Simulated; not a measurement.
The calculation used DFT PBE, scalar-relativistic, plane waves, PAW. All cells share a 420 eV cutoff and Γ-centred k meshes spaced about 0.3 Å⁻¹ or finer (0.25 for metals, 2π included). No spin polarisation.

Relaxed structures of HfPd2N4, with energies over the first row. Coordination counts N atoms around Hf and Pd (those within 1.25 times the shortest such distance or 1.15 times the sum of covalent radii, 1.27 where that leaves under three; a plus sign parts nearer from farther groups; a slash parts the counts of unlike sites).

```json
{"#": "1", "form": "I-42d", "sites": "Hf 4a; Pd 8d; N 16e", "V (Å³/atom)": "11.7", "coordination": "Hf 4+4, Pd 4", "ΔE (meV/atom)": "0"}
{"#": "2", "form": "spinel type, Fd-3m", "sites": "Hf 8a; Pd 16d; N 32e", "V (Å³/atom)": "12.0", "coordination": "Hf 4, Pd 6", "ΔE (meV/atom)": "69"}
{"#": "3", "form": "C2/m", "sites": "Hf 2a; Pd 4i; N 4i, 4i", "V (Å³/atom)": "12.1", "coordination": "Hf 6, Pd 6", "ΔE (meV/atom)": "130"}
```

A further structure, relaxed alike:

```yaml
crystal:
  lattice:
    - [-3.08527, 3.27107, 4.21832]
    - [3.08527, -3.27107, 4.21832]
    - [3.08527, 3.27107, -4.21832]
  atoms:
    - { symbol: Hf, position: [0.00000, 0.50000, 0.50000] }
    - { symbol: Hf, position: [0.50000, 0.50000, 0.00000] }
    - { symbol: Pd, position: [0.60851, 0.85851, 0.75000] }
    - { symbol: Pd, position: [0.00000, 0.00000, 0.50000] }
    - { symbol: Pd, position: [0.39149, 0.14149, 0.25000] }
    - { symbol: Pd, position: [0.00000, 0.50000, 0.00000] }
    - { symbol: N, position: [0.23071, 0.75894, 0.47178] }
    - { symbol: N, position: [0.74955, 0.73008, 0.48053] }
    - { symbol: N, position: [0.78716, 0.75894, 0.02822] }
    - { symbol: N, position: [0.74955, 0.26902, 0.01947] }
    - { symbol: N, position: [0.21284, 0.24106, 0.97178] }
    - { symbol: N, position: [0.25045, 0.26992, 0.51947] }
    - { symbol: N, position: [0.25045, 0.73098, 0.98053] }
    - { symbol: N, position: [0.76929, 0.24106, 0.52822] }
```

Task: Where does it fall in the ranking, and at what energy?

Result: It is the highest, 156 meV/atom above row 1, with space group Imma (No. 74) and 12.2 Å³/atom. Counting N atoms around Hf and Pd, this cell has Hf 6, Pd 4/6 and row 1 has Hf 4+4, Pd 4. Row 1 holds N–N pairs (shortest 1.43 Å); in this cell the shortest N–N distance is 2.84 Å. Hf has 6 N at 2.17–2.19 Å, 4 Pd at 3.08 Å, 2 Hf at 3.27 Å and 2 Pd at 3.44 Å; around Pd on a site of symmetry mm2 lie 4 N at 2.00–2.04 Å, 2 N at 3.34 Å, 2 Hf at 3.44 Å and 2 N at 3.54 Å; around Pd on a site of symmetry 2/m lie 6 N at 2.12 Å, 4 Hf at 3.08 Å and 2 Pd at 3.09 Å; N on its first site has 3 Pd at 2.00–2.12 Å and 1 Hf at 2.19 Å; 1 more site not described.

Even the lowest cell shown lies +0.18 eV/atom against the elements' standard structures at this level. The k mesh leaves some 4 meV/atom of noise in the energy of each metallic cell. These runs have no spin–orbit coupling, which can matter for Hf. Trial moments fell under 0.15 μB along the way in I-42d and Imma; another start might hold them. With atoms moved at random, row 2 came back. Row 1, row 3 and the further cell had no clear such test and can be saddle points. Some structure types and database cells were kept out of the candidates from the start, so a known form may be missing.

Wall-clock times, where recorded: PBE single point (4 runs, 14 atoms), 34 to 46 s each; PBE cell relaxation (4 runs, 7 to 14 atoms), 39 s to 6.3 min each. They ran on one thread of Intel Xeon 6975P-C (Granite Rapids). Launch command: `dft run input.yaml --threads 1 --pin off --max-ram 2560MiB --backend cpu --events-out ev --progress --plain --runs-dir out`. The times give a sense of scale, and aren't a controlled comparison. The hosts were shared, so the times are rough. The program was a development build.
